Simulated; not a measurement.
**Sr, diamond: geometry optimisation**

Computed with DFT, LDA (PW92), plane waves (420 eV) with PAW, scalar-relativistic. The PAW files were generated under PBE, with cores re-solved for the functional.

k-point mesh 7×7×7, Fermi-Dirac smearing 0.1 eV, no spin polarisation. Cell and atoms relax.

Starting structure:

```yaml
crystal:
  lattice:
    - [0.0, 4.2364013364, 4.2364013364]
    - [4.2364013364, 0.0, 4.2364013364]
    - [4.2364013364, 4.2364013364, 0.0]
  atoms:
    - { symbol: Sr, position: [0.125, 0.125, 0.125] }
    - { symbol: Sr, position: [0.875, 0.875, 0.875] }
hamiltonian:
  xc: lda
  pseudopotentials:
    kind: paw
    paw:
      Sr: "pseudopotentials/Sr.paw"
basis:
  ecutwfc: 420
  fft_grid_basis: typed
kpoints:
  mp_grid: { grid: [7, 7, 7], shift: [0, 0, 0] }
magnetization:
  spin_polarized: false
scf:
  occupations: { method: fermi_dirac, width: 0.1 }
relax:
  max_steps: 60
  f_tol: 0.01
  cell: {}
```

Problem. The pressure at the start is 0.8 GPa. By how much does the volume change?

Solution. From 76.03 to 97.63 Å³ per atom, 28.4 %. The final cell has a = 9.209 Å.

Problem. How much energy does the relaxation gain?

Solution. 50.1 meV per atom.

Path of the relaxation (the plane waves are chosen anew near the end, which can shift the energy a little):

| step | E − E(final) (meV/atom) | V (Å³/atom) | P (GPa) | max force (eV/Å) |
| --- | --- | --- | --- | --- |
| 0 | 50.14 | 76.031 | 0.80 | 0.000 |
| 1 | 36.99 | 78.889 | 0.68 | 0.000 |
| 2 | 4.39 | 90.843 | 0.21 | 0.000 |
| 3 | 0.23 | 97.628 | -0.01 | 0.000 |
| 4 | 0.00 | 97.628 | -0.01 | 0.000 |

Cost: the run behind this (2 atoms in its input) took 7.9 s of wall time on 2 threads of Intel Xeon Platinum 8259CL (Skylake/Cascade Lake). Launch command: `dft run input.yaml --threads 2 --pin off --max-ram 5120MiB --backend cpu --events-out ev --progress --plain --runs-dir out`. The host was shared, and the program was a development build.
